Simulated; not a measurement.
The calculation used an electronic-structure code, DFT PBE, scalar-relativistic, plane waves, PAW. All cells share a 420 eV cutoff and Γ-centred k meshes spaced at most about 0.3 Å⁻¹ (about 0.25 or finer for metals, 2π included). No spin polarisation.

Each guess is relaxed in cell and atoms at zero pressure, on a coarse mesh first where it starts far from rest and then on a converged one. The steps can't lower the symmetry of the start, but it can rise. Energies are static (0 K, no zero-point motion).

Two unrelaxed guesses for Si3As:

A.

```
CELL_PARAMETERS angstrom
4.23131 0.00000 0.00000
0.00000 4.23131 0.00000
0.00000 0.00000 4.23131
ATOMIC_POSITIONS crystal
Si 0.50000 0.00000 0.00000
Si 0.00000 0.50000 0.00000
Si 0.00000 0.00000 0.50000
As 0.00000 0.00000 0.00000
```

B.

```
CELL_PARAMETERS angstrom
2.95507 0.00000 0.00000
-1.47753 2.55916 0.00000
0.00000 0.00000 7.43504
ATOMIC_POSITIONS crystal
Si 0.33333 0.66667 0.50000
Si 0.00000 0.00000 0.80333
Si 0.00000 0.00000 0.19667
As 0.33333 0.66667 0.00000
```

Question: Where do they end, and which end is lower?

Answer: B ends lower, by 1.12 eV/atom. A: Pm-3m at 18.9 Å³/atom → Pm-3m (anti-ReO3 type) at 29.1 Å³/atom; B: P-6m2 at 14.1 Å³/atom → P-6m2 at 17.2 Å³/atom. Counting Si atoms around As (those within 1.25 times the shortest such distance or 1.15 times the sum of covalent radii; a plus sign parts nearer from farther groups), the end of A has As 6 and the end of B has As 6+2. The end of B holds Si–Si nets (shortest 2.52 Å); in the end of A the shortest Si–Si distance is 3.45 Å. End of A. Conventional cell: a = 4.885 Å. Si has 2 As at 2.44 Å; As has 6 Si at 2.44 Å. End of B. Conventional cell: a = 3.508 Å, c = 6.464 Å. Si on a site of symmetry -6m2 has 6 Si at 2.52 Å and 2 As at 3.23 Å; Si on a site of symmetry 3m is surrounded by 3 Si at 2.52 Å, 3 As at 2.67 Å and 1 Si at 3.00 Å; As is surrounded by 6 Si at 2.67 Å, 2 Si at 3.23 Å and 6 As at 3.51 Å.

Ends held by symmetry can be saddle points. Neither end is the lowest form computed: that has space group Im-3m (No. 229) and lies 97 meV/atom below the better end. Even the lowest of the cells shown lies +0.37 eV/atom against the elements. In Pm-3m, P-6m2 an odd number of electrons in the primitive cell allows no gap without spin; a larger cell or a magnetic state could open one. Some structure types and database cells were kept out of the candidates from the start, so a known form may be missing.
